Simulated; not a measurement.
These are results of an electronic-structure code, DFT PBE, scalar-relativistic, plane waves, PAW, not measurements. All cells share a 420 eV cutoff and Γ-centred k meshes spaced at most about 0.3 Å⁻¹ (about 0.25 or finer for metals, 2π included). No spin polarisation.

All energies are static (0 K, no zero-point motion).

Compare these two cells of Y2F, each relaxed at this level.

1.

```
Y F
1.0
     3.83915    0.00000    0.00000
    -1.91957    3.32480    0.00000
     0.00000    0.00000    5.99809
Y F
2 1
Direct
  0.66667 0.33333 0.43716
  0.33333 0.66667 0.92044
  0.33333 0.66667 0.48885
```

2.

```
Y F
1.0
     4.82988    0.00000    0.00000
     0.00000    4.82988    0.00000
     0.00000    0.00000    5.91234
Y F
4 2
Direct
  0.00000 0.00000 0.00000
  0.50000 0.50000 0.00000
  0.50000 0.00000 0.46844
  0.00000 0.50000 0.53156
  0.50000 0.00000 0.05738
  0.00000 0.50000 0.94262
```

Question: Which form is favoured at zero pressure, and by what margin per atom?

Answer: Cell 1 is lower, by 91 meV/atom. Cell 1 has space group P3m1 (No. 156), 25.5 Å³/atom and no gap on its mesh; cell 2 has space group P4/nmm (No. 129), 23.0 Å³/atom and no gap. Counting F atoms around Y (those within 1.25 times the shortest such distance or 1.15 times the sum of covalent radii, 1.27 where that leaves under three; a slash parts the counts of unlike sites), cell 1 has Y 1/3 and cell 2 has Y 1/4. The lower one is the more open, so pressure narrows the difference. In cell 1, around Y on its first site lie 3 F at 2.24 Å and 12 Y at 3.65–3.84 Å; Y on its second site has 1 F at 2.59 Å, 1 F at 3.41 Å and 12 Y at 3.65–3.84 Å; around F lie 3 Y at 2.24 Å and 1 Y at 2.59 Å. In cell 2, Y on a site of symmetry -4m2 has 4 F at 2.44 Å, 4 Y at 3.42 Å, 4 Y at 3.67 Å and 4 Y at 3.96 Å; around Y on a site of symmetry 4mm lie 1 F at 2.43 Å, 4 Y at 3.44 Å, 1 F at 3.48 Å, 4 Y at 3.67 Å and 4 Y at 3.96 Å; F has 5 Y at 2.43–2.44 Å. Both come from invented guesses. The lowest form computed isn't among them: it has the cuprite type, space group Pn-3m (No. 224), 24.9 Å³/atom and lies 114 meV/atom below the best shown.

In P3m1 an odd number of electrons in the primitive cell allows no gap without spin; a larger cell or a magnetic state could open one. A magnetic state wasn't ruled out in cells without spin, among them P3m1. Cells relaxed within their symmetry can be saddle points. Some types were kept out of the candidates beforehand, so the set may lack a known form.
